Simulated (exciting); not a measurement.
# PdS (F-43m) in exciting: a series of runs

One crystal, PdS, is run at these levels: LDA; tasks: single point.

All numbers are computed with exciting sodium; they aren't measurements. Logs are shortened: lines on timing, memory, paths and dates and some standing lists are left out, and cuts for length are marked.

**1. The structure**

It takes space group F-43m (No. 216, cubic). Conventional cell: a = 5.922 Å, b = 5.922 Å, c = 5.922 Å, α = 90.00°, β = 90.00°, γ = 90.00°. Pd (site symmetry -43m) is surrounded by 4 S at 2.56 Å. S (site symmetry -43m) has 4 Pd at 2.56 Å as nearest neighbours.

Measurements of this composition are mostly on another form, of space group No. 84.

**2. Single point, LDA**

The input, input.xml:

```xml
<input>
  <title>PdS</title>
  <structure speciespath="./" tshift="false">
    <crystal scale="1">
      <basevect>0.000000000000 5.595412442171 5.595412442171</basevect>
      <basevect>5.595412442171 0.000000000000 5.595412442171</basevect>
      <basevect>5.595412442171 5.595412442171 0.000000000000</basevect>
    </crystal>
    <species speciesfile="Pd.xml" rmt="2.3">
      <atom coord="0.000000000000 0.000000000000 0.000000000000"/>
    </species>
    <species speciesfile="S.xml" rmt="1.9">
      <atom coord="0.250000000000 0.250000000000 0.250000000000"/>
    </species>
  </structure>
  <groundstate do="fromscratch" ngridk="5 5 5" rgkmax="6.5" gmaxvr="14" lmaxapw="10" lmaxmat="10" lmaxvr="8" xctype="LDA_PW" stype="Gaussian" swidth="0.00073499" nempty="14" ValenceRelativity="iora*" epsengy="1e-05" epspot="1e-05" maxscl="60" tforce="true" outputlevel="normal"/>
</input>
```

Potentials or basis: all-electron LAPW+lo, shipped species files, valence relativity iora*.

Started as:

```sh
OMP_NUM_THREADS=1 exciting_smp
```

INFO.OUT:

```text
================================================================================
EXCITING SODIUM started
All units are atomic (Hartree, Bohr, etc.)
================================================================================

********************************************************************************
* Ground-state run starting from atomic densities                              *
********************************************************************************

++++++++++++++++++++++++++++++++++++++++++++++++++++++++++++++++++++++++++++++++
+ Starting initialization                                                      +
++++++++++++++++++++++++++++++++++++++++++++++++++++++++++++++++++++++++++++++++

 Lattice vectors (cartesian) :
      0.0000000000      5.5954124422      5.5954124422
      5.5954124422      0.0000000000      5.5954124422
      5.5954124422      5.5954124422      0.0000000000

 Reciprocal lattice vectors (cartesian) :
     -0.5614586389      0.5614586389      0.5614586389
      0.5614586389     -0.5614586389      0.5614586389
      0.5614586389      0.5614586389     -0.5614586389

 Unit cell volume                           :     350.3695120609
 Brillouin zone volume                      :       0.7079674598

 Species :    1 (Pd)
     parameters loaded from                 :    Pd.xml
     name                                   :    palladium
     nuclear charge                         :     -46.00000000
     electronic charge                      :      46.00000000
     atomic mass                            :  193991.79260000
     muffin-tin radius                      :       2.30000000
     # of radial points in muffin-tin       :     350

     atomic positions (lattice) :
       1 :   0.00000000  0.00000000  0.00000000

 Species :    2 (S)
     parameters loaded from                 :    S.xml
     name                                   :    sulphur
     nuclear charge                         :     -16.00000000
     electronic charge                      :      16.00000000
     atomic mass                            :   58452.74216000
     muffin-tin radius                      :       1.90000000
     # of radial points in muffin-tin       :     300

     atomic positions (lattice) :
       1 :   0.25000000  0.25000000  0.25000000

 Total number of atoms per unit cell        :       2

 Spin treatment                             :    spin-unpolarised

 Number of Bravais lattice symmetries       :      48
 Number of crystal symmetries               :      24

 k-point grid                               :       5    5    5
 Total number of k-points                   :      14
 k-point set is reduced with crystal symmetries

 R^MT_min * |G+k|_max (rgkmax)              :       6.50000000
 Species with R^MT_min                      :       2 (S)
 Maximum |G+k| for APW functions            :       3.42105263
 Maximum |G| for potential and density      :      14.00000000

 G-vector grid sizes                        :      36    36    36
 Total number of G-vectors                  :   16361

 Maximum angular momentum used for
     APW functions                          :      10
     computing H and O matrix elements      :      10
     potential and density                  :       8
     inner part of muffin-tin               :       2

 Total nuclear charge                       :     -62.00000000
 Total electronic charge                    :      62.00000000
 Total core charge                          :      38.00000000
 Total valence charge                       :      24.00000000

 Number of empty states                     :      14
 Total number of valence states             :      27

 Maximum Hamiltonian size                   :     276
 Maximum number of plane-waves              :     259
 Total number of local-orbitals             :      17

 Exchange-correlation type                  :       3
     Perdew-Wang, Phys. Rev. B 45, 13244 (1992)

 Smearing scheme                            :    Gaussian
 Smearing width                             :       0.00073499

 Using multisecant Broyden potential mixing

++++++++++++++++++++++++++++++++++++++++++++++++++++++++++++++++++++++++++++++++
+ Ending initialization                                                        +
++++++++++++++++++++++++++++++++++++++++++++++++++++++++++++++++++++++++++++++++

********************************************************************************
* Groundstate module started                                                   *
********************************************************************************
 Output level for this task is set to normal

++++++++++++++++++++++++++++++++++++++++++++++++++++++++++++++++++++++++++++++++
+ Self-consistent loop started                                                 +
++++++++++++++++++++++++++++++++++++++++++++++++++++++++++++++++++++++++++++++++
 Density and potential initialised from atomic data

++++++++++++++++++++++++++++++++++++++++++++++++++++++++++++++++++++++++++++++++
+ SCF iteration number :    1                                                  +
++++++++++++++++++++++++++++++++++++++++++++++++++++++++++++++++++++++++++++++++
 Total energy                               :     -5407.06742399
 _______________________________________________________________
 Fermi energy                               :         0.15997937
 Kinetic energy                             :      5684.49784100
 Coulomb energy                             :    -10928.76542282
 Exchange energy                            :      -157.23006298
 Correlation energy                         :        -5.56977919

 DOS at Fermi energy (states/Ha/cell)       :       279.58198486

 Electron charges :
     core                                   :        38.00000000
     core leakage                           :         0.00051641
     valence                                :        24.00000000
     interstitial                           :         5.12731109
     charge in muffin-tin spheres :
                  atom     1    Pd          :        43.00493742
                  atom     2     S          :        13.86775149
     total charge in muffin-tins            :        56.87268891
     total charge                           :        62.00000000

++++++++++++++++++++++++++++++++++++++++++++++++++++++++++++++++++++++++++++++++
+ SCF iteration number :    2                                                  +
++++++++++++++++++++++++++++++++++++++++++++++++++++++++++++++++++++++++++++++++
 Total energy                               :     -5448.61522754
 _______________________________________________________________
 Fermi energy                               :         0.09161670
 Kinetic energy                             :      5658.04081463
 Coulomb energy                             :    -10942.81810740
 Exchange energy                            :      -158.23735919
 Correlation energy                         :        -5.60057559

 DOS at Fermi energy (states/Ha/cell)       :       456.83418883

 Electron charges :
     core                                   :        38.00000000
     core leakage                           :         0.00052765
     valence                                :        24.00000000
     interstitial                           :         4.45534016
     charge in muffin-tin spheres :
                  atom     1    Pd          :        44.35119449
                  atom     2     S          :        13.19346535
     total charge in muffin-tins            :        57.54465984
     total charge                           :        62.00000000
[... 383 lines left out ...]
++++++++++++++++++++++++++++++++++++++++++++++++++++++++++++++++++++++++++++++++
+ SCF iteration number :   16                                                  +
++++++++++++++++++++++++++++++++++++++++++++++++++++++++++++++++++++++++++++++++
 Total energy                               :     -5440.30222522
 _______________________________________________________________
 Fermi energy                               :         0.08290231
 Kinetic energy                             :      5662.66602752
 Coulomb energy                             :    -10939.33453734
 Exchange energy                            :      -158.03807905
 Correlation energy                         :        -5.59563635

 DOS at Fermi energy (states/Ha/cell)       :       295.17695556

 Electron charges :
     core                                   :        38.00000000
     core leakage                           :         0.00050998
     valence                                :        24.00000000
     interstitial                           :         4.51739642
     charge in muffin-tin spheres :
                  atom     1    Pd          :        44.09434128
                  atom     2     S          :        13.38826230
     total charge in muffin-tins            :        57.48260358
     total charge                           :        62.00000000

 RMS change in effective potential (target) :  0.594059E-08  ( 0.100000E-04)
 Absolute change in total energy   (target) :  0.309021E-05  ( 0.100000E-04)
 Charge distance                   (target) :  0.457884E-08  ( 0.100000E-04)
 Abs. change in max-nonIBS-force   (target) :   0.00000      ( 0.500000E-04)

++++++++++++++++++++++++++++++++++++++++++++++++++++++++++++++++++++++++++++++++
| Convergency criteria checked for the last 2 iterations                       +
| Convergence targets achieved. Performing final SCF iteration                 +
++++++++++++++++++++++++++++++++++++++++++++++++++++++++++++++++++++++++++++++++
 Total energy                               :     -5440.30222412
 _______________________________________________________________
 Fermi energy                               :         0.08290231
 Kinetic energy                             :      5662.66602813
 Coulomb energy                             :    -10939.33453689
 Exchange energy                            :      -158.03807901
 Correlation energy                         :        -5.59563635

 DOS at Fermi energy (states/Ha/cell)       :       295.17695461

 Electron charges :
     core                                   :        38.00000000
     core leakage                           :         0.00050998
     valence                                :        24.00000000
     interstitial                           :         4.51739647
     charge in muffin-tin spheres :
                  atom     1    Pd          :        44.09434125
                  atom     2     S          :        13.38826229
     total charge in muffin-tins            :        57.48260353
     total charge                           :        62.00000000

++++++++++++++++++++++++++++++++++++++++++++++++++++++++++++++++++++++++++++++++
+ Self-consistent loop stopped                                                 +
++++++++++++++++++++++++++++++++++++++++++++++++++++++++++++++++++++++++++++++++
 STATE.OUT is written

--------------------------------------------------------------------------------
- Writing atomic positions and forces                                          -
--------------------------------------------------------------------------------

 Atomic positions (lattice) :
 atom     1  Pd  :     0.00000000    0.00000000    0.00000000
 atom     2   S  :     0.25000000    0.25000000    0.25000000

 Total atomic forces including IBS (cartesian) :
 atom     1  Pd  :     0.00000000   -0.00000000    0.00000000
 atom     2   S  :    -0.00000000    0.00000000   -0.00000000

 Atomic force components including IBS (cartesian) :
 atom     1  Pd  :    -0.00000000    0.00000000    0.00000000   HF force
                 :    -0.00000000    0.00000000    0.00000000   core correction
                 :     0.00000000   -0.00000000   -0.00000000   IBS correction
 atom     2   S  :     0.00000000   -0.00000000    0.00000000   HF force
                 :     0.00000000   -0.00000000   -0.00000000   core correction
                 :    -0.00000000    0.00000000    0.00000000   IBS correction

********************************************************************************
* Groundstate module stopped                                                   *
********************************************************************************

================================================================================
| EXCITING SODIUM stopped                                                      =
================================================================================
```

It took 37 s on 1 thread of Arm Neoverse V1, shared host; peak memory 0.14 GiB.

Results:

| Quantity | Value |
| --- | --- |
| Free energy | -148038.1673 eV |
| Band gap on the k mesh | none (metal or under the smearing width) |
| All electrons inside the program's atomic spheres | Pd 44.09; S 13.39 (radii Pd 2.3, S 1.9 bohr) |

Caveat: the k mesh is coarse (spacing up to 0.37 Å⁻¹), so the values aren't converged; rgkmax is low for these elements, so energy differences scatter by about 1 meV per atom; the log's total energy holds no entropy term; the free energy is that total less TS from the occupations.

**3. Single point, LDA**

The input, input.xml:

```xml
<input>
  <title>PdS</title>
  <structure speciespath="./" tshift="false">
    <crystal scale="1">
      <basevect>0.000000000000 5.595412442171 5.595412442171</basevect>
      <basevect>5.595412442171 0.000000000000 5.595412442171</basevect>
      <basevect>5.595412442171 5.595412442171 0.000000000000</basevect>
    </crystal>
    <species speciesfile="Pd.xml" rmt="2.3">
      <atom coord="0.000000000000 0.000000000000 0.000000000000"/>
    </species>
    <species speciesfile="S.xml" rmt="1.9">
      <atom coord="0.250000000000 0.250000000000 0.250000000000"/>
    </species>
  </structure>
  <groundstate do="fromscratch" ngridk="5 5 5" rgkmax="6.5" gmaxvr="14" lmaxapw="10" lmaxmat="10" lmaxvr="8" xctype="LDA_PW" stype="Gaussian" swidth="0.00183747" nempty="14" ValenceRelativity="iora*" epsengy="1e-05" epspot="1e-05" maxscl="60" tforce="true" outputlevel="high"/>
  <properties>
    <chargedensityplot>
      <plot3d>
        <box grid="21 21 21">
          <origin coord="0 0 0"/>
          <point coord="1 0 0"/>
          <point coord="0 1 0"/>
          <point coord="0 0 1"/>
        </box>
      </plot3d>
    </chargedensityplot>
    <elfplot>
      <plot3d>
        <box grid="21 21 21">
          <origin coord="0 0 0"/>
          <point coord="1 0 0"/>
          <point coord="0 1 0"/>
          <point coord="0 0 1"/>
        </box>
      </plot3d>
    </elfplot>
    <exccplot>
      <plot3d>
        <box grid="21 21 21">
          <origin coord="0 0 0"/>
          <point coord="1 0 0"/>
          <point coord="0 1 0"/>
          <point coord="0 0 1"/>
        </box>
      </plot3d>
    </exccplot>
  </properties>
</input>
```

Potentials or basis: all-electron LAPW+lo, shipped species files, valence relativity iora*.

Started as:

```sh
OMP_NUM_THREADS=1 exciting_smp
```

Run time: 49 s. Hardware: 1 thread of Arm Neoverse V2, shared host; peak memory 0.14 GiB.

It converged, with:

```
Free energy                                       : -148038.1710 eV
Band gap on the k mesh                            : none (metal or under the smearing width)
All electrons inside the program's atomic spheres : Pd 44.09; S 13.39 (radii Pd 2.3, S 1.9 bohr)
```

Levels at points of the mesh, in eV from the Fermi level:
```tsv
k point	band 8	band 9	band 10	band 11	band 12	band 13	band 14	band 15
(0.00, 0.00, 0.00)	-3.91	-1.97	-1.97	1.22	1.22	1.22	1.64	7.32
```

Caveat: the k mesh is coarse (spacing up to 0.37 Å⁻¹), so the values aren't converged; rgkmax is low for these elements, so energy differences scatter by about 1 meV per atom; the log's total energy holds no entropy term; the free energy is that total less TS from the occupations.
